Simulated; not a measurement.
NaScTe2:

```xyz
4
Lattice="4.3471 0.0000 0.0000 -2.1735 3.7647 0.0000 0.0000 0.0000 5.9641" Properties=species:S:1:pos:R:3 pbc="T T T"
Na    2.1735    1.2549    0.0000
Sc    0.0000    0.0000    2.9821
Te    0.0000    2.5098    1.5287
Te    0.0000    2.5098    4.4355
```

The cell was built by a generator and needn't be a form met in nature.

```yaml
Program: an electronic-structure code
Task: single point
Functional: PBE
Potentials_or_basis: all-electron LAPW, scalar-relativistic
Cutoff: 225 eV (chosen from the basis error)
Basis_error_allowed: 0.001 eV/atom
k_mesh: 7 × 7 × 5
Occupations: fermi-dirac, width 0.05 eV
Spin: no spin polarisation
```

On this cell: pressure 9.4 GPa; largest force 0.661 eV/Å; band gap on the k mesh none (metal or under the smearing width).

The same run follows on a disturbed copy (atoms moved at random, drawn with an rms of 0.05 Å):

```
Na Sc Te
1.0
     4.34707    0.00000    0.00000
    -2.17354    3.76468    0.00000
     0.00000    0.00000    5.96413
Na Sc Te
1 1 2
Direct
  0.68474 0.34737 0.99840
  0.01443 0.00169 0.49881
  0.32884 0.65004 0.25741
  0.33123 0.66407 0.74694
```

Problem. What changes?

Solution. The energy (extrapolated to zero smearing) moves by +7.6 meV/atom; pressure 9.5 GPa; largest force 0.758 eV/Å; band gap on the k mesh none (metal or under the smearing width).

Forces on the atoms (eV/Å):
```
Na  -0.190 -0.308  0.039
Sc  -0.342 -0.302  0.103
Te   0.213  0.426 -0.589
Te   0.319  0.184  0.448
```

Stress tensor (GPa, compression positive):
```
 5.52 -0.09  0.00
-0.09  4.85 -0.17
 0.00 -0.17 18.08
```

Of two timed runs behind this (PBE single point; inputs of 4 atoms), the shorter took 21 s of wall time and the longer 98 s, on 2 threads of Arm Neoverse V2. Launch command: `dft run input.yaml --threads 2 --pin off --max-ram 6144MiB --backend cpu --events-out ev --progress --plain --runs-dir out`. The hosts were shared, and the program was a development build.
